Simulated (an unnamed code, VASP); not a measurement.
**BPH (zigzag BP ribbon N=2 H edges) in two plane-wave programs**

One calculation is typed for both programs; each brings its own data sets. How far apart do they land? The cell is taken from a series of runs on this material, whose earlier steps may have relaxed, scaled, displaced or heated it; both programs get it as it stands.

Program: the unnamed code. Level of theory: plane waves, with VASP 6.6.1 beside it; PBE, LDA and PBEsol. Results are calculated unless marked as measured.

## (1) The starting structure

The cell holds 6 atoms: 2 H, 2 B and 2 P. Its edges and angles: a = 13.250 Å, b = 7.000 Å, c = 3.227 Å, α = 90.0°, β = 90.0°, γ = 90.0°. Vacuum lies along a and b. The structure's axis is c.

Structure file:

```cif
data_structure
_symmetry_space_group_name_H-M 'P 1'
_symmetry_Int_Tables_number 1
_cell_length_a 13.2500
_cell_length_b 7.0000
_cell_length_c 3.2272
_cell_angle_alpha 90.000
_cell_angle_beta 90.000
_cell_angle_gamma 90.000
_cell_volume 299.32
loop_
_atom_site_label
_atom_site_type_symbol
_atom_site_fract_x
_atom_site_fract_y
_atom_site_fract_z
_atom_site_occupancy
H1 H 0.26305 0.50000 0.00000 1
H2 H 0.73511 0.50000 0.00000 1
B3 B 0.35330 0.50000 0.00000 1
B4 B 0.56342 0.50000 0.50000 1
P5 P 0.62865 0.50000 0.00000 1
P6 P 0.42176 0.50000 0.50000 1
```

## (2) the unnamed code: single point, PBE

The unnamed code runs on its default PAW (the set named soft_2) files.

A single point takes one fixed geometry, so differences don't come from the geometry; what else differs is listed under the comparison.

File input.yaml:

```yaml
crystal:
  lattice:
    - [13.25, 0.0, 0.0]
    - [0.0, 7.0, 0.0]
    - [0.0, 0.0, 3.2271914397]
  atoms:
    - { symbol: H, position: [0.263047803, 0.5, 0.0] }
    - { symbol: B, position: [0.353298496, 0.5, 0.0] }
    - { symbol: P, position: [0.628649496, 0.5, 0.0] }
    - { symbol: H, position: [0.735109883, 0.5, 0.0] }
    - { symbol: P, position: [0.421757405, 0.5, 0.5] }
    - { symbol: B, position: [0.563419935, 0.5, 0.5] }
kpoints:
  mp_grid: { grid: [1, 1, 25] }
  band_path: { path: ["Γ", Z], npoints: 50 }
scf:
  occupations: { method: fermi_dirac, width: 0.05 }
hamiltonian:
  xc: pbe
output:
  transmission:
    e_range: [-2, 2]
    de: 0.035
    kmesh: [1, 1]
    reduced_basis: true
    leads: [[0, 0]]
  dos: { e_range: [-5, 4] }
  write_potential: true
  write_density: true
  volumetric_format: npy
  elf: true
```

Launch:

```
$ dft run input.yaml --threads 4 --pin off --max-ram 16384MiB --backend cpu --events-out ev --progress --plain --runs-dir out
```

Numbers of over 12 decimals in the logs are rounded to 6 here.

The log of the run:

```text
Engine: dft, aarch64-unknown-linux-gnu
Pseudopotentials: kind: paw
Pseudopotential: H, paw, valence charge 1, recommended cutoff 420 eV (normal), H.paw
Pseudopotential: B, paw, valence charge 3, recommended cutoff 420 eV (normal), B.paw
Pseudopotential: P, paw, valence charge 5, recommended cutoff 420 eV (normal), P.paw
Functional definition: PBE
  parameter kappa = 0.804
  parameter beta = 0.066725
  exchange = pbe_x(kappa = kappa, mu = beta*pi^2/3)
  correlation = pbe_c(beta = beta)
Crystal: 6 atoms, lattice volume = 299.322 Å³
Basis set: ecut = 420 eV, 5877 PW (Γ)
Bands: 15, of which v1, the nominal top of the filled ones, is band 9 counted from 1 (8 counted from 0)
Symmetry: 4 space group operations
Space group: Pmm2 (ITA 25), of the structure as read, at distance tolerance 6.7e-5 Å
k-points: 13 of 25
Non-local potential: H, projectors of the file, l = 0: 2, l = 1: 1
Non-local potential: B, projectors of the file, l = 0: 2, l = 1: 2, l = 2: 1
Non-local potential: P, projectors of the file, l = 0: 2, l = 1: 2, l = 2: 2
PAW form: soft (Blöchl's): semilocal exchange-correlation on the pseudo side does not see the compensation charge
PAW one-centre angular grid: H, 110 points (default); XC on 64 Gauss nodes
PAW one-centre angular grid: B, 110 points (default); XC on 64 Gauss nodes
PAW one-centre angular grid: P, 110 points (default); XC on 64 Gauss nodes
Initial density: superposition of atomic densities (neutral atoms: chi_scale 0, normalization atom), corrected by the library's trained network
Initial wavefunctions: pseudopotential atomic-orbital guess
Functional: x = pbe(κ = 0.804, μ = 0.219515), c = pbe(β = 0.066725)
SCF iter   1: F=—  HF=-1854.602368 eV  |F-HF|=—  |Δ(HF+E_count)|=         —  Δρ=1.76e-3  dr2=2.41e-2  ethr=1.77e-3  ⟨swp⟩=10.8  Hψ=1716  notcnv=0
preconditioner: auto → Resta (q_TF=auto, 1.708 Å⁻¹)  ε∞=1.8  [insulator: Δε(μ)=1.286 eV  Ē_g=9.923 eV  σ=0.050 eV  W_gap=1.00  n_scr=20 (ndim 8)  ℏωp=9.1 eV  f_vac=0.619  D(μ)=0.00/eV (n_scr^D=0)  ε∞_Penn≈1.8  vacuum switching on, ρ_ref=7.1e-3 e/Å³]
SCF iter   2: F=—  HF=-1854.605141 eV  |F-HF|=—  |Δ(HF+E_count)|=   2.77e-3  Δρ=9.16e-4  dr2=4.60e-3  ethr=1.34e-4  ⟨swp⟩=3.5  Hψ=448  notcnv=0  defer=20
SCF iter   3: F=—  HF=-1854.606658 eV  |F-HF|=—  |Δ(HF+E_count)|=   1.52e-3  Δρ=3.96e-4  dr2=1.33e-3  ethr=2.56e-5  ⟨swp⟩=3.0  Hψ=334  notcnv=0  defer=20
SCF iter   4: F=—  HF=-1854.607150 eV  |F-HF|=—  |Δ(HF+E_count)|=   4.92e-4  Δρ=1.32e-4  dr2=1.43e-4  ethr=7.40e-6  ⟨swp⟩=3.0  Hψ=305  notcnv=0  defer=20
SCF iter   5: F=—  HF=-1854.607157 eV  |F-HF|=—  |Δ(HF+E_count)|=   7.11e-6  Δρ=5.04e-5  dr2=1.24e-5  ethr=7.94e-7  ⟨swp⟩=2.5  Hψ=320  notcnv=0  defer=20
SCF iter   6: F=—  HF=-1854.607156 eV  |F-HF|=—  |Δ(HF+E_count)|=   1.53e-6  Δρ=1.89e-5  dr2=1.12e-6  ethr=6.90e-8  ⟨swp⟩=2.8  Hψ=323  notcnv=0  defer=20
SCF iter   7: F=-1854.607158 eV  HF=-1854.607158 eV  |F-HF|=1.99e-7  |Δ(HF+E_count)|=   2.33e-6  Δρ=5.02e-6  dr2=6.91e-8  ethr=5.56e-10  ⟨swp⟩=11.1  Hψ=1086  notcnv=0
SCF 1 converged in 7 iterations: F = -1854.607158 eV  dr2 = 6.91e-8
  greatest PAW one-centre occupation: 0.776 electrons in one spin orbital (limit 2), on the P atom at site 4 (counted from 0), in its partial waves of l = 0
NSCF: frozen V_eff on 51 k-points
transmission: 4 of 24 steps passed
transmission: 8 of 24 steps passed
[...]
transmission: 24 of 24 steps passed
WARN: The output density's exchange-correlation potential varies sharply where the density is thin. Do not read a vacuum level from v_tot or v_xc, or from such a field of the output density. On a cell that repeats whose density bears no net charge and no dipole along the vacuum's axis use v_es (v_loc + v_h of the components); under efield.dipole_correction with no amplitude use v_es + v_field, which holds any externa [...]
Second SCF, for the conductance: iteration 1, dr2 7.405e-8 eV
Second SCF, for the conductance: iteration 2, dr2 1.541e-8 eV
Second SCF, for the conductance: iteration 3, dr2 4.291e-9 eV
transmission: 4 of 24 steps passed
transmission: 8 of 24 steps passed
[...]
transmission: 24 of 24 steps passed
SCF converged after 7 iterations
Free energy (F): -1854.607158 eV
Harris-Foulkes:  -1854.607158 eV  (|F-HF|=1.99e-7)
Internal energy: -1854.607158 eV  (E = F + TS)
E sigma→0 (E₀):  -1854.607158 eV
Entropy (-TS):   -0.000001 eV (-0.000 meV/atom)
Fermi energy:    -2.058779 eV
--- Per-component energies (eV) ---
  E_band       = -151.020663
  E_kinetic    = 262.779971
  E_local      = -1770.967868  (includes V_loc(G=0)·N_el)
  E_nonlocal   = 95.522843
  E_hartree    = 750.696856
  E_xc         = -203.110739
  E_vxc        = -217.725256  (∫ρ·V_xc dr)
  E_paw        = -1297.302224  (= ΣΔE_a)
  E_vpaw       = -22.024180  (= ΣTr[D̂ρ^β])
  E_aug_tail   = -0.002522  (compensation charges beyond the density's cutoff)
  E_ewald      = 307.776525
  E_smearing   = -0.000001  (= −TS)
  E_closure    = 0.000000  (closes the sum)
  Σ components = -1854.607158   (vs F -1854.607158, Δ=0.00e0)
--- Band table (eV; the first three rows and the last of 13) ---
  k-point 0: bands = [... 5 lower, -5.8718, -5.2244, -4.6892, -4.4729, 0.3977, 0.5401, 1.0747, 1.4007, ... 2 higher]
  k-point 1: bands = [... 5 lower, -5.9767, -5.2271, -4.7860, -4.4533, 0.3947, 0.6664, 1.0924, 1.4189, ... 2 higher]
  k-point 2: bands = [... 5 lower, -5.9264, -5.2435, -5.0520, -4.3947, 0.3824, 1.0050, 1.1437, 1.4598, ... 2 higher]
  k-point 12: bands = [... 5 lower, -6.8116, -6.4602, -3.5978, -2.7997, -1.3187, -0.5856, 1.1108, 1.4785, ... 2 higher]
--- Transmission ---
  basis      : 819 plane waves across, 4 finite elements along
  points     : 1, standing for a mesh of 1 x 1
  filling    : by a second SCF (3 iterations) under fermi_dirac of width 0.025852 eV on a mesh of 1 x 1 x 48, whose Fermi level is -2.059636 eV
  energies   : 115 from -2.000000 to 1.990000 eV about the Fermi level, 0.035000 eV apart; the leads are filled to 0.000000 eV, and channels, transmission and decay are at -0.005000 eV
  crystal 0  : H2B2P2, at the sites [0, 0], period 3.2272 Å: whole cells are its period
    offset         : up to 0.0000 Å between an atom of the period and one for which it stands
    filled         : 0.2 meV over the level at which it is neutral
    channels       : 0.000000e0 a spin
    conductance    : 2.2187e3 S/m² at 300 K; may be off by some 0.4 % by where its bands' edges are placed, 0.0 % from the distance to neutral
    slowest decay  : 0.1261 /Å at (0.0000, 0.0000)
```

Wall time 2.4 min (4 threads of Arm Neoverse V1, shared host); peak memory 0.88 GiB.

## (3) VASP: single point, PBE

The same cell, functional, mesh and smearing now go to VASP, with its own data sets.

Lines of VASP's logs that name or quote its potential files are left out.

File INCAR:

```
SYSTEM = BPH
PREC = Accurate
ENCUT = 420
EDIFF = 1E-06
NELM = 120
ISMEAR = -1
SIGMA = 0.05
LREAL = .FALSE.
ALGO = Normal
GGA = PE
NBANDS = 15
LORBIT = 11
LWAVE = .FALSE.
LCHARG = .FALSE.
ISIF = 2
LASPH = .TRUE.
GGA_COMPAT = .FALSE.
EFERMI = MIDGAP
KPAR = 2
```

File POSCAR:

```
BPH
1.0
   13.2500000000      0.0000000000      0.0000000000
    0.0000000000      7.0000000000      0.0000000000
    0.0000000000      0.0000000000      3.2271914397
H B P
2 2 2
Direct
    0.2630478030      0.5000000000      0.0000000000
    0.7351098830      0.5000000000      0.0000000000
    0.3532984960      0.5000000000      0.0000000000
    0.5634199350      0.5000000000      0.5000000000
    0.6286494960      0.5000000000      0.0000000000
    0.4217574050      0.5000000000      0.5000000000
```

File KPOINTS:

```
Automatic mesh
0
Gamma
1 1 25
0 0 0
```

Potentials, in the order of the species: H, B and P (PBE family, release 64).

Launch:

```
$ mpirun -np 2 vasp_std
```

The log of the run:

```text
[banner, memory and clock lines left out]
running    2 mpi-ranks, on    1 nodes
 distrk:  each k-point on    1 cores,    2 groups
 distr:  one band on    1 cores,    1 groups

 POSCAR found type information on POSCAR H B P
 POSCAR found :  3 types and       6 ions
 LDA part: xc-table for (Slater+PW92), standard interpolation
 POSCAR, INCAR and KPOINTS ok, starting setup
 FFT: planning ... GRIDC
 FFT: planning ... GRID_SOFT
 FFT: planning ... GRID
 WAVECAR not read
 entering main loop
       N       E                     dE             d eps       ncg     rms          rms(c)
DAV:   1     0.968212751349E+02    0.96821E+02   -0.52567E+03   390   0.709E+02
DAV:   2    -0.203219458886E+02   -0.11714E+03   -0.11101E+03   605   0.151E+02
DAV:   3    -0.328290456862E+02   -0.12507E+02   -0.12442E+02   516   0.594E+01
DAV:   4    -0.330705141762E+02   -0.24147E+00   -0.24049E+00   509   0.976E+00
DAV:   5    -0.330793282967E+02   -0.88141E-02   -0.88109E-02   578   0.181E+00    0.109E+01
DAV:   6    -0.311785703025E+02    0.19008E+01   -0.43313E+00   530   0.101E+01    0.615E+00
DAV:   7    -0.306732817301E+02    0.50529E+00   -0.10470E+00   572   0.561E+00    0.199E+00
DAV:   8    -0.306107697009E+02    0.62512E-01   -0.15294E-01   570   0.193E+00    0.472E-01
DAV:   9    -0.306057047384E+02    0.50650E-02   -0.59014E-03   569   0.467E-01    0.228E-01
DAV:  10    -0.306034064480E+02    0.22983E-02   -0.21016E-03   509   0.284E-01    0.106E-01
DAV:  11    -0.306035408876E+02   -0.13444E-03   -0.47995E-04   446   0.140E-01    0.764E-02
DAV:  12    -0.306042301777E+02   -0.68929E-03   -0.24884E-03   411   0.241E-01    0.397E-02
DAV:  13    -0.306049512711E+02   -0.72109E-03   -0.16464E-04   544   0.855E-02    0.390E-02
DAV:  14    -0.306060711757E+02   -0.11199E-02   -0.10581E-04   516   0.665E-02    0.222E-02
DAV:  15    -0.306066167248E+02   -0.54555E-03   -0.37859E-05   523   0.385E-02    0.220E-02
DAV:  16    -0.306069041025E+02   -0.28738E-03   -0.23819E-05   537   0.280E-02    0.577E-03
DAV:  17    -0.306070148307E+02   -0.11073E-03   -0.10908E-05   544   0.170E-02    0.512E-03
DAV:  18    -0.306070636438E+02   -0.48813E-04   -0.42003E-06   537   0.107E-02    0.202E-03
DAV:  19    -0.306070772318E+02   -0.13588E-04   -0.18525E-06   467   0.681E-03    0.869E-04
DAV:  20    -0.306070818188E+02   -0.45870E-05   -0.54430E-07   423   0.321E-03    0.211E-04
DAV:  21    -0.306070833828E+02   -0.15640E-05   -0.18682E-07   377   0.178E-03    0.599E-04
DAV:  22    -0.306070837414E+02   -0.35857E-06   -0.48945E-08   377   0.844E-04
   1 F= -.30607084E+02 E0= -.30607083E+02  d E =-.488514E-06
```

From OUTCAR (step 3):

```text
ion  position               nearest neighbor table
   1  0.263  0.500  0.000-   3 1.20
   2  0.735  0.500  0.000-   5 1.41
   3  0.353  0.500  0.000-   1 1.20   6 1.85   6 1.85
   4  0.563  0.500  0.500-   5 1.83   5 1.83   6 1.88
   5  0.629  0.500  0.000-   2 1.41   4 1.83   4 1.83
   6  0.422  0.500  0.500-   3 1.85   3 1.85   4 1.88

  LATTYP: Found a simple orthorhombic cell.
 ALAT       =     3.2271914397
 B/A-ratio  =     2.1690687184
 C/A-ratio  =     4.1057372169

 Subroutine GETGRP returns: Found  4 space group operations
 (whereof  4 operations were pure point group operations)

The static configuration has the point symmetry C_2v.

 Found     13 irreducible k-points:

   k-points           NKPTS =     13   k-points in BZ     NKDIM =     13   number of bands    NBANDS=     15

   dimension x,y,z NGX =    90 NGY =   48 NGZ =   24
   dimension x,y,z NGXF=   180 NGYF=   96 NGZF=   48

   ENCUT  =  420.0 eV  30.87 Ry    5.56 a.u.  22.14 11.70  5.39*2*pi/ulx,y,z

   NELECT =      18.0000    total number of electrons

 k-points in reciprocal lattice and weights: Automatic mesh
   0.00000000  0.00000000  0.00000000       0.040
   0.00000000  0.00000000  0.04000000       0.080
   0.00000000  0.00000000  0.08000000       0.080
   0.00000000  0.00000000  0.12000000       0.080
   0.00000000  0.00000000  0.16000000       0.080
   0.00000000  0.00000000  0.20000000       0.080
   0.00000000  0.00000000  0.24000000       0.080
   0.00000000  0.00000000  0.28000000       0.080
   0.00000000  0.00000000  0.32000000       0.080
   0.00000000  0.00000000  0.36000000       0.080
   0.00000000  0.00000000  0.40000000       0.080
   0.00000000  0.00000000  0.44000000       0.080
   0.00000000  0.00000000  0.48000000       0.080

 average (electrostatic) potential at core
       1 -38.9166       2 -40.9276       3 -34.9766       4 -35.3413       5 -91.2466
       6 -90.9793

 E-fermi :  -2.3662

 k-point     1 :       0.0000    0.0000    0.0000
  band No.  band energies     occupation
    ...
      5      -6.3120      2.00000
      6      -6.1624      2.00000
      7      -5.5217      2.00000
      8      -4.9822      2.00000
      9      -4.7814      2.00000
     10       0.0939      0.00000
     11       0.2415      0.00000
     12       0.7744      0.00000
     13       1.1037      0.00000
     14       1.4122      0.00000
    ...

 k-point     2 :       0.0000    0.0000    0.0400
  band No.  band energies     occupation
    ...
      5      -6.2924      2.00000
      6      -6.2676      2.00000
      7      -5.5243      2.00000
      8      -5.0792      2.00000
      9      -4.7618      2.00000
     10       0.0908      0.00000
     11       0.3684      0.00000
     12       0.7923      0.00000
     13       1.1218      0.00000
     14       1.4998      0.00000
    ...

 k-point     3 :       0.0000    0.0000    0.0800
  band No.  band energies     occupation
    ...
      5      -6.5507      2.00000
      6      -6.2336      2.00000
      7      -5.5406      2.00000
      8      -5.3456      2.00000
      9      -4.7032      2.00000
     10       0.0785      0.00000
     11       0.7089      0.00000
     12       0.8438      0.00000
     13       1.1624      0.00000
     14       1.7104      0.00000
    ...

  Total       -0.1687756      0.3370771     -0.1665686      0.0000000      0.0000000      0.0000000
  in kB       -0.9034031      1.8042686     -0.8915896      0.0000000      0.0000000      0.0000000
  external PRESSURE =       0.0030920 kB  Pullay stress =       0.0000000 kB

  energy-cutoff  :      420.00
  volume of cell :      299.32
      direct lattice vectors                 reciprocal lattice vectors
    13.250000000  0.000000000  0.000000000     0.075471698  0.000000000  0.000000000
     0.000000000  7.000000000  0.000000000     0.000000000  0.142857143  0.000000000
     0.000000000  0.000000000  3.227191440     0.000000000  0.000000000  0.309866960

 POSITION                                       TOTAL-FORCE (eV/Angst)
 -----------------------------------------------------------------------------------
      3.48538      3.50000      0.00000        -0.017179      0.000000      0.000000
      9.74021      3.50000      0.00000        -0.026575      0.000000      0.000000
      4.68121      3.50000      0.00000         0.026466      0.000000      0.000000
      7.46531      3.50000      1.61360        -0.001943      0.000000      0.000000
      8.32961      3.50000      0.00000         0.016440      0.000000      0.000000
      5.58829      3.50000      1.61360         0.002791      0.000000      0.000000
 -----------------------------------------------------------------------------------
    total drift:                               -0.000106     -0.000000     -0.000000

  FREE ENERGIE OF THE ION-ELECTRON SYSTEM (eV)
  ---------------------------------------------------
  free  energy   TOTEN  =       -30.6070837414 eV

  energy  without entropy=      -30.6070832529  energy(sigma->0) =      -30.60708350

 total charge
# of ion       s       p       d       tot
------------------------------------------
    1        0.606   0.021   0.000   0.627
    2        0.565   0.024   0.000   0.589
    3        0.719   1.218   0.000   1.937
    4        0.698   1.254   0.000   1.952
    5        0.980   1.648   0.000   2.628
    6        0.991   1.628   0.000   2.619
--------------------------------------------------
tot          4.559   5.793   0.000  10.353

[... 3 further parts left out ...]
```

## (4) Differences

The two programs side by side:

```csv
quantity,unnamed code,VASP,difference
gap on the k mesh (eV),1.331,1.341,-0.010
```

A gap on the mesh is an upper bound, since the band edges may lie between its points.

## (5) VASP: single point, LDA

A single point takes one fixed geometry, so differences don't come from the geometry; what else differs is listed under the comparison.

INCAR, as its differences from that of step 3:

```diff
@@ -9,3 +9,3 @@
 ALGO = Normal
-GGA = PE
+GGA = PW92
 NBANDS = 15
```

POSCAR is that of step 3.

File KPOINTS:

```
Automatic mesh
0
Gamma
1 1 19
0 0 0
```

PAW data sets: H, B and P (LDA family, release 64).

Launch:

```
$ mpirun -np 2 vasp_std
```

The log of the run:

```text
[banner, memory and clock lines left out]
running    2 mpi-ranks, on    1 nodes
[...]
|                                                                             |
|               ----> ADVICE to this user running VASP <----                  |
|                                                                             |
|     You enforced a specific xc type in the INCAR file but a different       |
|     [... a line on the potential file left out ...]
|     I HOPE YOU KNOW WHAT YOU ARE DOING!                                     |
|                                                                             |

 LDA part: xc-table for (Slater(with rela. corr.)+PW92), standard interpolation
 POSCAR, INCAR and KPOINTS ok, starting setup
[...]
entering main loop
       N       E                     dE             d eps       ncg     rms          rms(c)
DAV:   1     0.906149938369E+02    0.90615E+02   -0.52293E+03   300   0.707E+02
DAV:   2    -0.216066354325E+02   -0.11222E+03   -0.10300E+03   439   0.145E+02
DAV:   3    -0.353684005736E+02   -0.13762E+02   -0.13677E+02   398   0.614E+01
DAV:   4    -0.356731199503E+02   -0.30472E+00   -0.30343E+00   405   0.109E+01
[...]
DAV:  20    -0.328451912426E+02   -0.49484E-05   -0.51910E-07   299   0.362E-03    0.146E-03
DAV:  21    -0.328451929787E+02   -0.17362E-05   -0.22259E-07   325   0.188E-03    0.456E-04
DAV:  22    -0.328451938000E+02   -0.82130E-06   -0.10389E-07   255   0.122E-03
   1 F= -.32845194E+02 E0= -.32845193E+02  d E =-.868521E-06
```

Hardware: 2 MPI ranks of Intel Xeon 6975P-C (Granite Rapids), shared host.

From OUTCAR (step 5):

```text
  Total       -1.4573710      0.3377961     -2.7008175      0.0000000      0.0000000      0.0000000
  in kB       -7.8008526      1.8081171    -14.4566334      0.0000000      0.0000000      0.0000000
  external PRESSURE =      -6.8164563 kB  Pullay stress =       0.0000000 kB

 POSITION                                       TOTAL-FORCE (eV/Angst)
 -----------------------------------------------------------------------------------
      3.48538      3.50000      0.00000        -0.070273      0.000000      0.000000
      9.74021      3.50000      0.00000         0.000196      0.000000      0.000000
      4.68121      3.50000      0.00000         0.448432      0.000000      0.000000
      7.46531      3.50000      1.61360        -0.012080      0.000000      0.000000
      8.32961      3.50000      0.00000        -0.390241      0.000000      0.000000
      5.58829      3.50000      1.61360         0.023965      0.000000      0.000000
 -----------------------------------------------------------------------------------
    total drift:                               -0.000078     -0.000000     -0.000000

  FREE ENERGIE OF THE ION-ELECTRON SYSTEM (eV)
  ---------------------------------------------------
  free  energy   TOTEN  =       -32.8451938000 eV

  energy  without entropy=      -32.8451929315  energy(sigma->0) =      -32.84519337

[... 1 part as in an earlier step ...]

[... 2 further parts left out ...]
[key lines of the parts left out:]
E-fermi :  -2.5145
```

(Continued in part 2 of 2.)

[Lines on the potential files, build, host, timing and source positions are cut from VASP's logs without a mark.]

[Logs are printed without paths, hosts, clocks, repeated set-up lines and the standing remarks that a program may print on its own settings, such as how far it seeks lower states.]

[Hosts, paths, dates, database ids (printed as entryN), source tags and the programs' standing remarks are cut or masked in the printed files.]

[VASP runs that did not converge can be left out without a line of their own.]
